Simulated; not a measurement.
Level of theory: DFT PBE, scalar-relativistic, plane waves, PAW. Settings: cutoff 420 eV, Γ-centred meshes spaced at most about 0.3 Å⁻¹, and about 0.25 Å⁻¹ or finer for metals (2π included), Gaussian smearing. No spin polarisation.

These are static total energies at zero pressure.

Question: Order these relaxed structures of YLu₂F₃ by energy, lowest first, with the energy over the lowest of them.
1.

Space group P-4m2 (No. 115). a = 3.503 Å, b = 3.503 Å, c = 9.579 Å, α = 90.00°, β = 90.00°, γ = 90.00°
| atom | site | symmetry | x | y | z |
| --- | --- | --- | --- | --- | --- |
| Y | 1d | -4m2 | 0.0000 | 0.0000 | 0.5000 |
| Lu | 2g | 2mm. | 0.0000 | 0.5000 | 0.1673 |
| F | 1b | -4m2 | 0.5000 | 0.5000 | 0.0000 |
| F | 1a | -4m2 | 0.0000 | 0.0000 | 0.0000 |
| F | 1c | -4m2 | 0.5000 | 0.5000 | 0.5000 |

2.

Space group P6/mmm (No. 191). a = 5.785 Å, b = 5.785 Å, c = 3.813 Å, α = 90.00°, β = 90.00°, γ = 120.00°
```csv
atom,site,symmetry,x,y,z
Y,1a,6/mmm,0.0000,0.0000,0.0000
Lu,2c,-6m2,0.3333,0.6667,0.0000
F,3g,mmm,0.5000,0.0000,0.5000
```

3.

Space group R-3m:H (No. 166). a = 5.731 Å, b = 5.731 Å, c = 14.165 Å, α = 90.00°, β = 90.00°, γ = 120.00°
| atom | site | symmetry | x | y | z |
| --- | --- | --- | --- | --- | --- |
| Y | 3b | -3m | 0.6667 | 0.3333 | 0.8333 |
| Lu | 6c | 3m | 0.3333 | 0.6667 | 0.8932 |
| F | 9e | .2/m | 0.0000 | 0.5000 | 0.0000 |

4.

Space group Cmmm (No. 65). a = 5.442 Å, b = 11.764 Å, c = 3.918 Å, α = 90.00°, β = 90.00°, γ = 90.00°
```tsv
atom	site	symmetry	x	y	z
Y	2b	mmm	0.5000	0.0000	0.0000
Lu	4i	m2m	0.5000	0.2987	0.0000
F	2a	mmm	0.0000	0.0000	0.0000
F	4f	..2/m	0.7500	0.2500	0.5000
```

Answer: 3 (0 meV/atom), 1 (17 meV/atom), 2 (293 meV/atom), 4 (336 meV/atom). Counting F atoms around Lu and Y (those within 1.25 times the shortest such distance or 1.15 times the sum of covalent radii, 1.27 where that leaves under three; the shortest distance is added where it exceeds 1.18 times the sum of covalent radii): cell 3 has Y 6, Lu 3; cell 1 has Y 4, Lu 4; cell 2 has Y 12 from 3.5 Å, Lu 6; cell 4 has Y 2, Lu 5. All come from invented guesses.

For metals, differences of a few meV/atom aren't resolved. Cells relaxed within their symmetry can be saddle points. Some structure types and database cells were kept out of the candidates from the start, so a known form may be missing.
